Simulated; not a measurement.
This Zr3AlN4 structure is the end of a relaxation. The cell was found from a structure generator's guess, not taken from experiment.

The calculation used DFT PBE, scalar-relativistic, plane waves, PAW. Cutoff 420 eV, Γ-centred mesh, Gaussian smearing, no spin polarisation.

```cif
data_structure
_symmetry_space_group_name_H-M 'P 1'
_symmetry_Int_Tables_number 1
_cell_length_a 3.1200
_cell_length_b 3.1200
_cell_length_c 10.8644
_cell_angle_alpha 90.000
_cell_angle_beta 90.000
_cell_angle_gamma 120.000
_cell_volume 91.59
loop_
_atom_site_label
_atom_site_type_symbol
_atom_site_fract_x
_atom_site_fract_y
_atom_site_fract_z
_atom_site_occupancy
Zr1 Zr 0.33333 0.66667 0.75412 1
Zr2 Zr 0.33333 0.66667 0.24588 1
Zr3 Zr 0.66667 0.33333 0.50000 1
Al1 Al 0.66667 0.33333 0.00000 1
N1 N 0.00000 0.00000 0.62724 1
N2 N 0.00000 0.00000 0.11422 1
N3 N 0.00000 0.00000 0.88578 1
N4 N 0.00000 0.00000 0.37276 1
```

Formation energies are uncorrected and refer to the elements' standard structures at the same level (N₂ as a molecule).

(1) Find its symmetry and describe it.

(2) How far does it lie from the elements in energy?

(3) Is it a metal?

## Answers

(1) P-6m2 (No. 187). Conventional cell: a = 3.120 Å, c = 10.864 Å. Around Zr on a site of symmetry 3m lie 6 N at 2.27–2.30 Å, 9 Zr at 3.12–3.30 Å and 3 Al at 3.22 Å; Zr on a site of symmetry -6m2 is surrounded by 6 N at 2.27 Å and 12 Zr at 3.12–3.30 Å; Al has 6 N at 2.19 Å, 6 Al at 3.12 Å and 6 Zr at 3.22 Å; around N on its first site lie 6 Zr at 2.27 Å; 1 more site not described.

(2) −1.33 eV/atom.

(3) Yes, bands cross the Fermi level on the 12×12×4 mesh.

The last run used a 12×12×4 mesh (in the run's order of axes) for its 8-atom cell and Gaussian smearing of 0.10 eV. Symmetry constrained the relaxation, so the result can be a saddle point. Another cell of Zr3AlN4 relaxed alike, in I4/mmm, lies 110 meV/atom lower, so this cell isn't the stable form at this level.

Wall-clock times with 8 atoms in the input, where recorded: PBE single point (2 runs), 4.5 to 19 s each; PBE cell relaxation (3 runs), 43 s to 3 min each. They ran on one thread of Arm Neoverse V1. Launch command: `dft run input.yaml --threads 1 --pin off --max-ram 2560MiB --backend cpu --events-out ev --progress --plain --runs-dir out`. Each time covers all that its run computed. The hosts were shared, and the program was a development build.
